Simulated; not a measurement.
The cell is AlIn2N3, ordered on the zincblende lattice (Imm2) with 6 atoms a cell; cell and atoms were relaxed with r2SCAN. Space group Imm2 (No. 44), orthorhombic; conventional cell a = 3.359 Å, b = 10.166 Å, c = 4.797 Å, 13.65 Å³ an atom. Al is surrounded by 4 N at 1.88–1.95 Å; N is surrounded by 2 Al at 1.95 Å and 2 In at 2.18 Å; In is surrounded by 4 N at 2.14–2.18 Å; N is surrounded by 1 Al at 1.88 Å and 3 In at 2.14–2.16 Å.

```
Al N In
1.0
    -1.67954    5.08309    2.39866
     1.67954   -5.08309    2.39866
     1.67954    5.08309   -2.39866
Al N In
1 3 2
Direct
  0.00186 0.00186 0.00000
  0.79557 0.29557 0.50000
  0.37704 0.22459 0.15245
  0.07214 0.22459 0.84755
  0.66482 0.00169 0.66313
  0.33856 0.00169 0.33687
```

The questions ask for values computed with an electronic-structure code on this geometry. These are computed values for a non-magnetic cell that may be hypothetical; none is a measurement.

Given (10×10×10 mesh): r2SCAN gives a direct gap of 0.92 eV at Γ.

**Question.** Estimate the gap with PBE on 10×10×10.

**Answer.** The PBE gap is direct at Γ: 0.58 eV. The gap differs by -0.34 eV from r2SCAN's.

**Question.** How does the gap change from r2SCAN to PBE+SOC (10×10×10)?

**Answer.** With PBE+SOC the gap is 0.58 eV and direct, at Γ. Spin-orbit coupling itself accounts for 0.00 eV. The gap differs by -0.34 eV from r2SCAN's.

**Question.** What does HSE06 give for the gap (6×6×6 mesh)?

**Answer.** The HSE06 gap is direct at Γ: 1.60 eV. The gap differs by +0.68 eV from r2SCAN's.

Only the levels marked +SOC include spin-orbit coupling.

Timing: 6 timed runs behind this (inputs of 6 atoms) took 19 s to 6.8 min of wall time each (median 79 s), on 4 threads of AMD EPYC (Zen 3). For example: PBE band structure, 19 s; r2SCAN single point, 35 s; PBE relaxation, 75 s; r2SCAN relaxation, 84 s; HSE06 single point, 6.8 min. This isn't a like-for-like benchmark. The hosts were shared, and the program was a development build.
